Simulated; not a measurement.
Forms of Al2GaP2: one energy to predict

These are results of DFT PBE, scalar-relativistic, plane waves, PAW, not measurements. All cells share a 420 eV cutoff and Γ-centred k meshes spaced at most about 0.3 Å⁻¹ (about 0.25 or finer for metals, 2π included). No spin polarisation.

All energies are static (0 K, no zero-point motion). Rows are sorted by volume; energies count from the lowest form computed. Coordination counts P atoms around Al and Ga (those within 1.25 times the shortest such distance or 1.15 times the sum of covalent radii; a plus sign parts nearer from farther groups; the shortest distance is added where it is long for a bond; a slash parts the counts of unlike sites).

| row | form | source | atoms | coordination | V (Å³/atom) | gap on mesh (eV) | ΔE (meV/atom) |
| --- | --- | --- | --- | --- | --- | --- | --- |
| 1 | I4/mmm | invented | 5 | Al 4, Ga 8 from 3.2 Å | 19.3 | 0 | 186 |
| 2 | P4mm | invented | 5 | Al 1/5, Ga 1 | 20.0 | 0 | 266 |
| 3 | ThCr2Si2 type, I4/mmm | invented | 5 | Al 4, Ga 8 from 3.3 Å | 20.0 | 0 | 76 |
| 4 | P-3m1 | invented | 5 | Al 3+1, Ga 6 from 3.2 Å | 20.8 | 0 | 0 |
| 5 | P4/mmm | invented | 5 | Al 2, Ga 4 | 21.7 | 0 | ? |

The cell of row 5:

```
Al Ga P
1.0
     3.35919    0.00000    0.00000
     0.00000    3.35919    0.00000
     0.00000    0.00000    9.62610
Al Ga P
2 1 2
Direct
  0.50000 0.50000 0.75540
  0.50000 0.50000 0.24460
  0.00000 0.00000 0.50000
  0.50000 0.50000 0.50000
  0.50000 0.50000 0.00000
```

Task: How far above the lowest form does the open row lie?

Result: 0.67 eV/atom, which puts it above row 2, the highest in the table. Counting P atoms around Al and Ga, row 5 has Al 2, Ga 4 and the lowest form (row 4) has Al 3+1, Ga 6 from 3.2 Å.

An observed structure of this formula, if there is one, may be missing.

Weakly bound directions are ill-defined at this level, which has no dispersion term (P-3m1, I4/mmm at 20.0 Å³/atom), and this can change margins and order among such cells. In P-3m1, I4/mmm at 20.0 Å³/atom, I4/mmm at 19.3 Å³/atom, P4mm, P4/mmm an odd number of electrons in the primitive cell allows no gap without spin; a larger cell or a magnetic state could open one. Cells relaxed within their symmetry can be saddle points. Some candidate types were left out of the draw beforehand, so a known form may be missing.
